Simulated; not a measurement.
All numbers below come from DFT PBE, scalar-relativistic, plane waves, PAW. Settings: cutoff 420 eV, Γ-centred meshes spaced at most about 0.3 Å⁻¹, and about 0.25 Å⁻¹ or finer for metals (2π included), Gaussian smearing. No spin polarisation.

All energies are static (0 K, no zero-point motion).

Compare these two cells of Hf₃Si₂O, each relaxed at this level.

A.

```yaml
crystal:
  lattice:
    - [3.62501, 0.00000, 0.00000]
    - [-1.81250, 3.13935, 0.00000]
    - [0.00000, 0.00000, 8.85588]
  atoms:
    - { symbol: Hf, position: [0.66667, 0.33333, 0.13520] }
    - { symbol: Hf, position: [0.33333, 0.66667, 0.86481] }
    - { symbol: Hf, position: [0.00000, 0.00000, 0.50000] }
    - { symbol: Si, position: [0.66667, 0.33333, 0.68145] }
    - { symbol: Si, position: [0.33333, 0.66667, 0.31855] }
    - { symbol: O, position: [0.00000, 0.00000, 0.00000] }
```

B.

```yaml
crystal:
  lattice:
    - [2.97123, 1.71544, 3.16913]
    - [-2.97123, 1.71544, 3.16913]
    - [0.00000, -3.43088, 3.16913]
  atoms:
    - { symbol: Hf, position: [0.50000, 0.00000, 0.00000] }
    - { symbol: Hf, position: [0.00000, 0.50000, 0.00000] }
    - { symbol: Hf, position: [0.00000, 0.00000, 0.50000] }
    - { symbol: Si, position: [0.61737, 0.61737, 0.61737] }
    - { symbol: Si, position: [0.38263, 0.38263, 0.38263] }
    - { symbol: O, position: [0.00000, 0.00000, 0.00000] }
```

Question: Which form is favoured at zero pressure, and by what margin per atom?

Answer: A is lower, by 104 meV/atom. A has space group P-3m1 (No. 164), 16.8 Å³/atom and no gap on its mesh; B has space group R-3m (No. 166), 16.2 Å³/atom and no gap. B holds Si–Si pairs (shortest 2.23 Å); in A the shortest Si–Si distance is 3.63 Å. The lower one is the more open, so pressure narrows the difference. In A, Hf on a site of symmetry 3m has 3 O at 2.41 Å, 3 Si at 2.65 Å and 3 Hf at 3.18 Å; Si is surrounded by 6 Hf at 2.64–2.65 Å; O has 6 Hf at 2.41 Å; 1 more site not described. In B, around Hf lie 2 O at 2.34 Å, 2 Si at 2.68 Å and 4 Hf at 2.97 Å; Si is surrounded by 1 Si at 2.23 Å and 3 Hf at 2.68 Å; around O lie 6 Hf at 2.34 Å. Both come from invented guesses.

Spin–orbit coupling, which can matter for Hf, is left out. Cells relaxed within their symmetry can be saddle points.
